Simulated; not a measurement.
A trial cell of W₂C₃, before relaxation:

```yaml
crystal:
  lattice:
    - [3.71125, 0.00000, 0.00000]
    - [-1.85562, 3.21404, 0.00000]
    - [0.00000, 0.00000, 11.09778]
  atoms:
    - { symbol: W, position: [0.33333, 0.66667, 0.14300] }
    - { symbol: W, position: [0.66667, 0.33333, 0.64300] }
    - { symbol: W, position: [0.33333, 0.66667, 0.35700] }
    - { symbol: W, position: [0.66667, 0.33333, 0.85700] }
    - { symbol: C, position: [0.00000, 0.00000, 0.25000] }
    - { symbol: C, position: [0.00000, 0.00000, 0.75000] }
    - { symbol: C, position: [0.33333, 0.66667, 0.93000] }
    - { symbol: C, position: [0.66667, 0.33333, 0.43000] }
    - { symbol: C, position: [0.33333, 0.66667, 0.57000] }
    - { symbol: C, position: [0.66667, 0.33333, 0.07000] }
```

Method: DFT PBE, scalar-relativistic, plane waves, PAW. Cutoff 420 eV, Gaussian smearing, Γ-centred meshes. Cell and atoms relax first on a coarse mesh, the cell is then made exact in the group found at 0.06 to 0.08 Å, and last on a converged mesh; the steps can't lower the symmetry of their start. No spin polarisation.

A guess keeps its type if space group and coordination stay and the shape of the cell changes little (axis ratios within about 15 %, angles within 6°); the volume may change.

Q: Does it keep its structure type, or change into something else?

A: It doesn't keep its type. The symmetry stays P6_3/mmc (No. 194). The volume per atom shrinks by 28.3 %, from 13.2 to 9.5 Å³. The shortest distance goes from 2.29 Å (W–C) to 1.66 Å (C–C). The ratio c/a of the conventional cell changes by a factor of 1.71. Counting neighbours within 15 % of an atom's shortest distance, the start has C 4/6, W 8 and the end C 3/6, W 7. In detail, at the end W has 3 C at 2.16 Å, 1 C at 2.31 Å, 3 C at 2.48 Å and 7 W at 2.78–2.90 Å; around C on a site of symmetry -6m2 lie 6 W at 2.16 Å; C on a site of symmetry 3m has 3 C at 1.66 Å, 1 W at 2.31 Å and 3 W at 2.48 Å.

```
W C
1.0
     2.77806    0.00000    0.00000
    -1.38903    2.40587    0.00000
     0.00000    0.00000   14.19109
W C
4 6
Direct
  0.33333 0.66667 0.14790
  0.66667 0.33333 0.64790
  0.33333 0.66667 0.35210
  0.66667 0.33333 0.85210
  0.00000 0.00000 0.25000
  0.00000 0.00000 0.75000
  0.33333 0.66667 0.98500
  0.66667 0.33333 0.48500
  0.33333 0.66667 0.51500
  0.66667 0.33333 0.01500
```

Formation energies are uncorrected and refer to the elements' standard structures at the same level.

Q: At what energy does it end?

A: +0.67 eV/atom. The separate elements lie lower, so it is unstable against them.

The last run used a 12×12×4 mesh (in the run's order of axes) for its 10-atom cell and Gaussian smearing of 0.10 eV. Spin–orbit coupling, which can matter for W, is left out. The reference form of C is held partly by dispersion forces, which this level lacks. Symmetry constrained the relaxation, so the result can be a saddle point. Another cell of the same search, in Cmcm, lies 0.37 eV/atom lower, so this cell isn't the stable form at this level.

In counts of neighbours, a slash parts the counts of unlike sites.

Timing: 4 of the runs behind this (inputs of 10 atoms; 1 unconverged or failed) lasted 33 s to 4.2 min of wall time each, on 1 to 4 threads of Intel Xeon Platinum 8259CL (Skylake/Cascade Lake). Launch command of the longest: `dft run input.yaml --threads 1 --pin off --max-ram 2560MiB --backend cpu --events-out ev --progress --plain --runs-dir out`. The hosts were shared with other jobs. The program was a development build.
